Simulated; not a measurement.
The calculation used DFT PBE, scalar-relativistic, plane waves, PAW. Cutoff 420 eV, Γ-centred meshes of about 0.25 Å⁻¹ or finer for metals and 0.3 Å⁻¹ for insulators (2π included), Gaussian smearing. No spin polarisation.

These are static total energies at zero pressure.

Compare these two cells of Rb₃Zn₂, each relaxed at this level.

A.

Space group R-3c:H (No. 167). a = 9.034 Å, b = 9.034 Å, c = 23.369 Å, α = 90.00°, β = 90.00°, γ = 120.00°
| atom | site | symmetry | x | y | z |
| --- | --- | --- | --- | --- | --- |
| Rb | 18e | .2 | 0.3819 | 0.0000 | 0.2500 |
| Zn | 12c | 3. | 0.0000 | 0.0000 | 0.3053 |

B.

Space group I4/mmm (No. 139). a = 7.059 Å, b = 7.059 Å, c = 10.472 Å, α = 90.00°, β = 90.00°, γ = 90.00°
```csv
atom,site,symmetry,x,y,z
Rb,4d,-4m2,0.0000,0.5000,0.2500
Rb,2a,4/mmm,0.0000,0.0000,0.0000
Zn,4e,4mm,0.5000,0.5000,0.1207
```

Question: Which form is favoured at zero pressure, and by what margin per atom?

Answer: A is lower, by 27 meV/atom. A has space group R-3c (No. 167), 55.1 Å³/atom and no gap on its mesh; B has space group I4/mmm (No. 139), 52.2 Å³/atom and no gap. Counting all near atoms (those within 1.25 times the shortest distance at each site; a plus sign parts nearer from farther groups; a slash parts the counts of unlike sites), A has Rb 4, Zn 1 and B has Rb 4+4/2+8, Zn 1. The lower one is the more open, so pressure narrows the difference. Even the lower one lies +0.15 eV/atom against the reference forms of the elements (uncorrected), so neither is stable at this level. Both come from trial cells of a structure search.

For metals, differences of a few meV/atom aren't resolved. With atoms moved at random, A came back. B had no clear such test and can be a saddle point.

Wall-clock times, where recorded: PBE cell relaxation (2 runs, 5 to 10 atoms), 83 s to 9 min each on one thread; PBE phonon run, 24 min on 3 threads. They ran on Arm Neoverse V1. Launch command of the longest: `dft run input.yaml --threads 3 --pin off --max-ram 7680MiB --backend cpu --events-out ev --progress --plain --runs-dir out`. Each time covers all that its run computed. The hosts were shared with other jobs. The program was a development build.
